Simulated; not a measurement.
Method: DFT PBE, scalar-relativistic, plane waves, PAW. Settings: cutoff 420 eV, Γ-centred meshes spaced at most about 0.3 Å⁻¹, and about 0.25 Å⁻¹ or finer for metals (2π included), Gaussian smearing. No spin polarisation.

Each guess is relaxed in cell and atoms at zero pressure, on a coarse mesh first where it starts far from rest and then on a converged one. The steps can't lower the symmetry of the start, but it can rise. Energies are static (0 K, no zero-point motion).

Two unrelaxed guesses for Al3BP2:

Guess 1.

Space group P6/mmm (No. 191). a = 4.864 Å, b = 4.864 Å, c = 7.601 Å, α = 90.00°, β = 90.00°, γ = 120.00°
```csv
atom,site,symmetry,x,y,z
Al,3g,mmm,0.5000,0.0000,0.5000
B,1b,6/mmm,0.0000,0.0000,0.5000
P,2d,-6m2,0.3333,0.6667,0.5000
```

Guess 2.

Space group P6/mmm (No. 191). a = 5.779 Å, b = 5.779 Å, c = 3.025 Å, α = 90.00°, β = 90.00°, γ = 120.00°
```
atom  site  symmetry       x       y       z
  Al    3g       mmm  0.5000  0.0000  0.5000
   B    1a     6/mmm  0.0000  0.0000  0.0000
   P    2c      -6m2  0.3333  0.6667  0.0000
```

Task: Do they relax into the same structure? If not, which is lower?

Result: No. Guess 2 ends lower, by 0.89 eV/atom. Guess 1: P6/mmm at 26.0 Å³/atom → P6/mmm at 47.3 Å³/atom; Guess 2: P6/mmm at 14.6 Å³/atom → P6/mmm at 18.3 Å³/atom. Counting B or P atoms around Al (for each partner element, those within 1.25 times its shortest distance or 1.15 times the sum of covalent radii, where it is the nearest in units of that sum or under 1.3), the end of guess 1 has Al 2 and the end of guess 2 has Al 4. End of guess 1. Conventional cell: a = 7.753 Å, c = 5.453 Å. Al has 2 P at 2.24 Å, 2 B at 3.88 Å and 4 Al at 3.88 Å; around B lie 6 Al at 3.88 Å and 6 P at 4.48 Å (long contacts); P is surrounded by 3 Al at 2.24 Å, 3 P at 4.48 Å and 3 B at 4.48 Å. End of guess 2. Conventional cell: a = 6.135 Å, c = 3.371 Å. Al has 4 P at 2.44 Å, 4 Al at 3.07 Å, 2 Al at 3.37 Å and 4 B at 3.50 Å; around B lie 2 B at 3.37 Å, 12 Al at 3.50 Å and 6 P at 3.54 Å (long contacts); P has 6 Al at 2.44 Å, 5 P at 3.37–3.54 Å and 3 B at 3.54 Å.

Ends held by symmetry can be saddle points. Neither end is the lowest form computed: that has space group P1 (No. 1) and lies 0.86 eV/atom below the better end. Even the lowest of the cells shown lies +0.73 eV/atom against the elements. No dispersion correction is applied, so the spacing and binding between layers, chains or molecules are poorly described (P6/mmm at 47.3 Å³/atom), and this can change margins and order among such cells. Some types were kept out of the candidates beforehand, so the set may lack a known form.
